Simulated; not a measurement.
**ThAs (PtS type): response to moved atoms and strain**

How does ThAs (PtS type) push back when it is distorted? Each run changes the relaxed cell in one way. The cell was built by placing the elements on the sites of a structure type; the runs don't test whether it is the stable form.

Program: an electronic-structure code. Level of theory: DFT LDA, scalar-relativistic, plane waves, PAW. These are calculated values, not measurements.

1 further run of the same task is left out (it didn't finish).

**1. The starting structure**

Symmetry: P4_2/mmc, No. 131, tetragonal system. The conventional cell has a = 4.176 Å, b = 4.176 Å, c = 7.669 Å, α = 90.00°, β = 90.00°, γ = 90.00°. Th (site symmetry mmm) is surrounded by 4 As at 2.83 Å. As (site symmetry -4m2) is surrounded by 4 Th at 2.83 Å.

Structure file:

```
Th As
1.0
     4.17629    0.00000    0.00000
     0.00000    4.17629    0.00000
     0.00000    0.00000    7.66893
Th As
2 2
Direct
  0.00000 0.50000 0.00000
  0.50000 0.00000 0.50000
  0.00000 0.00000 0.25000
  0.00000 0.00000 0.75000
```

This cell comes from an earlier session at LDA: 33.439 Å³/atom at -0.05 GPa, on a 8×8×4 mesh.

The changes: atom 1 (Th) moved 0.2 Å along x; strain e4 = +0.03, atoms carried along.

**2. Atom 1 (Th) moved 0.2 Å along x**

Contents of input.yaml:

```yaml
crystal:
  lattice:
    - [4.1762945168, 0.0, 0.0]
    - [0.0, 4.1762945168, 0.0]
    - [0.0, 0.0, 7.6689265902]
  atoms:
    - { symbol: Th, position: [0.0478893429, 0.5, 0.0] }
    - { symbol: Th, position: [0.5, 0.0, 0.5] }
    - { symbol: As, position: [0.0, 0.0, 0.25] }
    - { symbol: As, position: [0.0, 0.0, 0.75] }
basis:
  ecutwfc: 420
  ecutrho_ratio: 4
kpoints:
  mp_grid: { grid: [8, 8, 4] }
hamiltonian:
  xc: lda
scf:
  occupations: { method: gaussian, width: 0.05 }
output:
  forces: true
  stress: true
  eigenvalues: true
  write_density: true
  write_potential: true
  elf: true
  volumetric_format: npy
```

On the command line:

```console
dft run input.yaml --threads 4 --pin off --max-ram 4096MiB --backend cpu --events-out ev --progress --plain --runs-dir out
```

What it wrote:

```text
Warning: RAYON_NUM_THREADS=4 ignored (pool sized by the plan → 4); use --threads N
Engine: dft, aarch64-unknown-linux-gnu
Pseudopotentials: kind: paw
Pseudopotential: Th, paw, valence charge 12, recommended cutoff 420 eV (normal), Th.paw
Pseudopotential: As, paw, valence charge 15, recommended cutoff 420 eV (normal), As.paw
Functional definition: SPW92
  exchange = slater_x
  correlation = pw_c
Crystal: 4 atoms, lattice volume = 133.757 Å³
Basis set: ecut = 420 eV, 2593 PW (Γ)
Bands: 33, of which v1, the nominal top of the filled ones, is band 27 counted from 1 (26 counted from 0)
Symmetry: 4 space group operations
Space group: Pmm2 (ITA 25), of the structure as read, at distance tolerance 5.1e-5 Å
k-points: 75 of 256 (time reversal used)
Non-local potential: Th, projectors of the file, l = 0: 3, l = 1: 2, l = 2: 2, l = 3: 3
Non-local potential: As, projectors of the file, l = 0: 2, l = 1: 2, l = 2: 3, l = 3: 1
PAW form: soft (Blöchl's): semilocal exchange-correlation on the pseudo side does not see the compensation charge
PAW frozen core: Th, regenerated for the run's functional, and the local potential with it (the file was generated under x = pbe(κ = 0.804, μ = 0.2195149727645171), c = pbe(β = 0.06672455060314922))
PAW frozen core: As, regenerated for the run's functional, and the local potential with it (the file was generated under x = pbe(κ = 0.804, μ = 0.2195149727645171), c = pbe(β = 0.06672455060314922))
PAW one-centre angular grid: Th, 590 points (default); XC on 64 Gauss nodes
PAW one-centre angular grid: As, 590 points (default); XC on 64 Gauss nodes
Initial density: superposition of atomic densities (neutral atoms: chi_scale 0, normalization atom), corrected by the library's trained network
Initial wavefunctions: pseudopotential atomic-orbital guess
Functional: x = slater, c = lda
SCF iter   1: F=—  HF=-35293.738516 eV  |F-HF|=—  |Δ(HF+E_count)|=         —  Δρ=4.41e-3  dr2=2.05e-2  ethr=1.77e-3  ⟨swp⟩=6.5  Hψ=10504  notcnv=0
preconditioner: auto → Kerker (q_TF=auto, 2.346 Å⁻¹)  [metal: Δε(μ)=0.021 eV  Ē_g=5.062 eV  σ=0.050 eV  W_gap=0.22  n_scr=36 (ndim 8)  ℏωp=13.6 eV  f_vac=0.000  D(μ)=3.28/eV (n_scr^D=16)]
SCF iter   2: F=—  HF=-35293.732875 eV  |F-HF|=—  |Δ(HF+E_count)|=   5.64e-3  Δρ=2.51e-3  dr2=7.88e-3  ethr=3.79e-5  ⟨swp⟩=3.1  Hψ=5534  notcnv=0  defer=85
SCF iter   3: F=—  HF=-35293.730849 eV  |F-HF|=—  |Δ(HF+E_count)|=   2.03e-3  Δρ=4.44e-4  dr2=5.70e-4  ethr=1.46e-5  ⟨swp⟩=2.0  Hψ=3331  notcnv=0  defer=85
SCF iter   4: F=—  HF=-35293.730719 eV  |F-HF|=—  |Δ(HF+E_count)|=   1.30e-4  Δρ=1.70e-4  dr2=6.66e-5  ethr=1.06e-6  ⟨swp⟩=2.0  Hψ=4261  notcnv=0  defer=85
SCF iter   5: F=—  HF=-35293.730698 eV  |F-HF|=—  |Δ(HF+E_count)|=   2.05e-5  Δρ=7.25e-5  dr2=8.34e-6  ethr=1.23e-7  ⟨swp⟩=2.0  Hψ=4318  notcnv=0  defer=86
SCF iter   6: F=—  HF=-35293.730694 eV  |F-HF|=—  |Δ(HF+E_count)|=   3.61e-6  Δρ=2.65e-5  dr2=1.02e-6  ethr=1.54e-8  ⟨swp⟩=2.0  Hψ=4268  notcnv=0  defer=86
SCF iter   7: F=-35293.730695 eV  HF=-35293.730695 eV  |F-HF|=5.25e-9  |Δ(HF+E_count)|=   1.73e-7  Δρ=4.22e-6  dr2=3.87e-8  ethr=1.85e-10  ⟨swp⟩=17.7  Hψ=21290  notcnv=0
SCF 1 converged in 7 iterations: F = -35293.730695 eV  dr2 = 3.87e-8
SCF converged after 7 iterations
Free energy (F): -35293.730695 eV
Harris-Foulkes:  -35293.730695 eV  (|F-HF|=5.25e-9)
Internal energy: -35293.726890 eV  (E = F + TS)
E sigma→0 (E₀):  -35293.728792 eV
Entropy (-TS):   -0.003805 eV (-0.951 meV/atom)
Fermi energy:    10.203243 eV
--- Per-component energies (eV) ---
  E_band       = -602.683683
  E_kinetic    = 659.676053
  E_local      = -5305.511705  (includes V_loc(G=0)·N_el)
  E_nonlocal   = -1006.586971
  E_hartree    = 2604.457454
  E_xc         = -929.639811
  E_vxc        = -515.802011  (∫ρ·V_xc dr)
  E_paw        = -26887.595276  (= ΣΔE_a)
  E_vpaw       = 356.624864  (= ΣTr[D̂ρ^β])
  E_aug_tail   = 0.000016  (compensation charges beyond the density's cutoff)
  E_ewald      = -4433.158869
  E_core_change = 4.632218  (= ΣΔE_core)
  E_smearing   = -0.003805  (= −TS)
  E_closure    = 0.000000  (closes the sum)
  Σ components = -35293.730695   (vs F -35293.730695, Δ=0.00e0)
--- Forces (eV/Å), atoms counted from 1 ---
  atom   1  Th     0.07845228     0.00000000     0.00000000
  atom   2  Th    -0.03139213     0.00000000     0.00000000
  atom   3  As    -0.02353115     0.00000000    -0.06988938
  atom   4  As    -0.02353115     0.00000000     0.06988938
  max |Σ_I F_I| component: 2.15e-6 eV/Å
--- Stress (GPa, compression-positive) ---
       -0.112466       0.000000       0.000000
        0.000000      -0.403948       0.000000
        0.000000       0.000000      -0.297688
  P = ⅓ Tr σ = -0.2714 GPa (-2.714 kbar)
--- Band table (eV; the first three rows and the last of 75) ---
  k-point 0: bands = ["-30.0429", "-30.0145", "-24.8604", "-24.8573", "-24.8516", "-24.8513", "-24.8505", "-24.8500", "-24.8498", "-24.8492", "-24.8337", "-24.8312", "-8.3486", "-7.8935", "-7.8078", "-7.7914", "-7.6610", "-7.6349", "-1.1195", "0.7636", "5.2549", "7.4224", "7.4325", "8.2744", "8.8503", "8.8521", "8.9916", "9.3729", "9.9617", "11.0640", "11.5204", "11.7236", "11.7424"]
  k-point 1: bands = ["-30.0427", "-30.0147", "-24.8599", "-24.8577", "-24.8515", "-24.8512", "-24.8506", "-24.8500", "-24.8499", "-24.8493", "-24.8333", "-24.8316", "-8.2883", "-7.9675", "-7.8047", "-7.7872", "-7.6649", "-7.6383", "-0.8882", "0.4150", "5.7094", "7.4560", "7.4960", "7.9925", "8.4366", "8.8328", "8.8892", "9.2326", "10.4385", "10.7254", "11.5291", "11.7176", "11.7365"]
  k-point 2: bands = ["-30.0426", "-30.0148", "-24.8589", "-24.8587", "-24.8513", "-24.8511", "-24.8506", "-24.8501", "-24.8500", "-24.8494", "-24.8325", "-24.8324", "-8.1407", "-8.1286", "-7.8013", "-7.7829", "-7.6691", "-7.6418", "-0.2998", "-0.2768", "6.7584", "6.7593", "7.4937", "7.5691", "8.7773", "8.7995", "8.8008", "8.8563", "10.5944", "10.6096", "11.6660", "11.6804", "11.7037"]
  k-point 74: bands = ["-30.0221", "-29.9943", "-24.8588", "-24.8583", "-24.8513", "-24.8509", "-24.8507", "-24.8503", "-24.8457", "-24.8454", "-24.8324", "-24.8324", "-8.3299", "-8.3195", "-7.9373", "-7.9290", "-7.9162", "-7.8987", "0.1193", "0.1510", "6.8068", "6.8542", "7.2050", "7.2095", "8.3370", "8.3568", "9.9384", "9.9507", "11.4434", "11.4870", "11.5256", "11.5496", "11.6375"]
```

It took 20 s on 4 threads of Arm Neoverse N1, shared host; peak memory 0.56 GiB.

This gives: volume 33.439 Å³/atom, pressure -0.27 GPa, metallic.

Forces on the atoms, as numbers:

```tsv
atom	x (eV/Å)	y (eV/Å)	z (eV/Å)
Th1	0.078	0.000	0.000
Th2	-0.031	0.000	0.000
As3	-0.024	0.000	-0.070
As4	-0.024	0.000	0.070
```

Density in a lattice plane of the grid's cell (edges 4.18 and 7.67 Å, at 0.000 of the third edge), which holds Th and As.

Values in e/Å³, 12 rows by 6 columns:
```
 0.29  0.18  0.06  0.03  0.05  0.17
 3.05  0.62  0.12  0.05  0.11  0.60
32.14  2.05  0.19  0.07  0.19  2.05
 2.48  0.67  0.29  0.30  0.29  0.68
 0.29  0.30  1.06  1.55  1.06  0.31
 0.13  0.25  1.59  0.62  1.59  0.25
 0.29  0.30  1.06  1.55  1.06  0.31
 2.48  0.67  0.29  0.30  0.29  0.68
32.14  2.05  0.19  0.07  0.19  2.05
 3.05  0.62  0.12  0.05  0.11  0.60
 0.29  0.18  0.06  0.03  0.05  0.17
 0.12  0.09  0.04  0.02  0.03  0.08
```
Columns run along the first of these edges and rows up along the second, over one cell in 6 and 12 even steps from the bottom left corner. Atoms in the plane (fractional): Th at (0.50, 0.50), As at (0.00, 0.25), As at (0.00, 0.75).

ELF in the same plane.

Ten even steps from '0' (0.01) to '9' (0.82):
```
55432100012345
88875310125788
78888521147888
24788621258874
32688521158862
34787311137874
78864456544788
88645899985468
54248942498424
22159700079512
54248942498424
88645899985468
78864456544788
34787311137874
32688521158862
24788621258874
78888521147888
88875310125788
55432100012345
22211000001122
```
Columns run along the first of these edges and rows up along the second, over one cell in 14 and 20 even steps from the bottom left corner. Atoms in the plane (fractional): Th at (0.50, 0.50), As at (0.00, 0.25), As at (0.00, 0.75).

Both are smooth fields of the valence electrons: close to the nuclei they are not physical.

Outside the cores ELF peaks at 0.71 beside As, off the lines to its neighbours, 1.1 Å from As; 0.54 between the atoms, 2.0 Å from Th.

**3. Strain e4 = +0.03, atoms carried along**

Contents of input.yaml:

```yaml
crystal:
  lattice:
    - [4.1762945168, 0.0, 0.0]
    - [0.0, 4.1762945168, 0.0626444178]
    - [0.0, 0.1150338989, 7.6689265902]
  atoms:
    - { symbol: Th, position: [0.0, 0.5, 0.0] }
    - { symbol: Th, position: [0.5, 0.0, 0.5] }
    - { symbol: As, position: [0.0, 0.0, 0.25] }
    - { symbol: As, position: [0.0, 0.0, 0.75] }
basis:
  ecutwfc: 420
  ecutrho_ratio: 4
kpoints:
  mp_grid: { grid: [8, 8, 4] }
hamiltonian:
  xc: lda
scf:
  occupations: { method: gaussian, width: 0.05 }
output:
  forces: true
  stress: true
  eigenvalues: true
```

On the command line:

```console
dft run input.yaml --threads 4 --pin off --max-ram 4096MiB --backend cpu --events-out ev --progress --plain --runs-dir out
```

What it wrote, cut to the lines that bear on the results:

```text
Warning: RAYON_NUM_THREADS=4 ignored (pool sized by the plan → 4); use --threads N
[...]
[... 4 set-up lines as earlier in the session ...]
[...]
Crystal: 4 atoms, lattice volume = 133.727 Å³
Basis set: ecut = 420 eV, 2595 PW (Γ)
Bands: 33, of which v1, the nominal top of the filled ones, is band 27 counted from 1 (26 counted from 0)
[... 1 set-up line as earlier in the session ...]
Space group: P2/m (ITA 10), of the structure as read, at distance tolerance 5.1e-5 Å
k-points: 90 of 256
[...]
SCF iter   1: F=—  HF=-35293.711595 eV  |F-HF|=—  |Δ(HF+E_count)|=         —  Δρ=4.34e-3  dr2=2.01e-2  ethr=1.77e-3  ⟨swp⟩=6.5  Hψ=12625  notcnv=0
[...]
SCF iter   7: F=-35293.704057 eV  HF=-35293.704057 eV  |F-HF|=2.22e-9  |Δ(HF+E_count)|=   1.93e-7  Δρ=3.93e-6  dr2=3.38e-8  ethr=1.85e-10  ⟨swp⟩=11.7  Hψ=15028  notcnv=0
[...]
SCF converged after 7 iterations
Free energy (F): -35293.704057 eV
[...]
E sigma→0 (E₀):  -35293.702088 eV
Entropy (-TS):   -0.003938 eV (-0.985 meV/atom)
Fermi energy:    10.197731 eV
[...]
--- Forces (eV/Å), atoms counted from 1 ---
  atom   1  Th     0.00000000     0.00000000     0.00000000
  atom   2  Th     0.00000000     0.00000000     0.00000000
  atom   3  As     0.00000000    -0.34656992     0.03031351
  atom   4  As     0.00000000     0.34656992    -0.03031351
[...]
--- Stress (GPa, compression-positive) ---
       -0.006040       0.000000       0.000000
        0.000000       0.117298      -1.464533
        0.000000      -1.464533      -0.017761
  P = ⅓ Tr σ = 0.0312 GPa (0.312 kbar)
--- Band table (eV; the first three rows and the last of 90) ---
[...]
```

It took 12 s on 4 threads of Arm Neoverse N1, shared host; peak memory 0.63 GiB.

Read off: volume 33.432 Å³/atom, pressure 0.03 GPa, no gap.

Forces on the atoms, as numbers:

```tsv
atom	x (eV/Å)	y (eV/Å)	z (eV/Å)
As3	0.000	-0.347	0.030
As4	0.000	0.347	-0.030
```

**4. The distortions side by side**

| change | change of free energy (meV/atom) | largest force (eV/Å) | largest change of stress (GPa) |
| --- | --- | --- | --- |
| atom 1 (Th) moved 0.2 Å along x | -2.08 | 0.078 | 0.40 |
| strain e4 = +0.03, atoms carried along | 4.58 | 0.348 | 1.46 |

Moving atom 1 by 0.20 Å meets a driving force of 0.078 eV/Å along the move, a force constant of about -0.4 eV/Å². The strain e4 = +0.03 changes that stress component by -1.46 GPa (compression positive), a ratio of 49 GPa; that is a secant over a finite strain with the atoms carried along, not the elastic constant. A distortion lowers the energy, so the starting cell or its electronic state is no minimum. Spin–orbit coupling is left out, though the cell holds Th; in elements this heavy it can shift levels and gaps by tenths of an eV. A separate test found that a distortion of this cell lowers its energy, so it is no minimum.
